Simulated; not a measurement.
## B started in the widest void in zincblende BN, 65 atoms, charge +2

All numbers come from an electronic-structure code (PAW, plane waves, no spin–orbit coupling) at the single k point (¼, ¼, ¼) without its symmetry partners. The atoms were relaxed with PBEsol in a fixed cell; other functionals are single points on those atoms unless said otherwise. The valence top and gap of the host come from its small cell on a dense mesh, with the band extrema sought between the mesh points, lined up by the mean potential, PBEsol gap 4.30 eV, HSE06 gap 5.80 eV. The charge correction uses an assumed dielectric constant of 7.1.

Cell: a = 7.212 Å, b = 7.212 Å, c = 7.212 Å, α = 90.00°, β = 90.00°, γ = 90.00°.

Nearest atoms after relaxation, from the placed atom (for vacancies from the middle of the vacant sites): N at 1.49 Å, N at 1.49 Å, N at 1.49 Å, B at 1.71 Å, B at 1.71 Å, B at 1.71 Å, N at 2.26 Å, B at 2.32 Å.

Chemical potentials μ are those of reference phases of the elements at zero temperature by the same functional (the usual solids, diamond for C, grey Sn, and the molecules H2, N2, O2, F2, Cl2, Br2 and S8).

```
functional  E(defect) − E(host) − Σ nμ + q·E_VBM (eV)  monopole (eV)  alignment (eV)  formation energy at E_F = VBM (eV)  moment (μB)                         wall time, shared host
    PBEsol                                       5.47           1.60            0.12                                7.19          1.0  40 s on 7 threads of Neoverse-V2 (relaxation)
```

Estimate the formation energy and moment that HSE06 gives on these atoms.

6.00 eV at E_F = VBM (4.27 eV before the monopole term 1.60 eV and the alignment 0.13 eV), moment 1.0 μB.

How does the monopole term follow by hand for this cubic cell?

q²·α·e²/(4πε₀)/(2εL) with the Madelung constant α = 2.837 and e²/4πε₀ = 14.40 eV·Å: 4 × 2.837 × 14.40 / (2 × 7.1 × 7.212) = 1.60 eV.

HSE06 one-electron levels near the gap (the ten most localised at most), from the host's valence top, not corrected for the charge's images:

```tsv
level (eV)	spin	filling	atoms sharing it	element of the atom with most weight
2.78	up	1.00	5.3	B
5.48	down	0.00	6.9	B
```

All elements are taken at their own reference at once; growth conditions shift these energies, within the limits that competing phases set.

One k point and a cell of this size can leave errors of several tenths of an eV in such numbers.
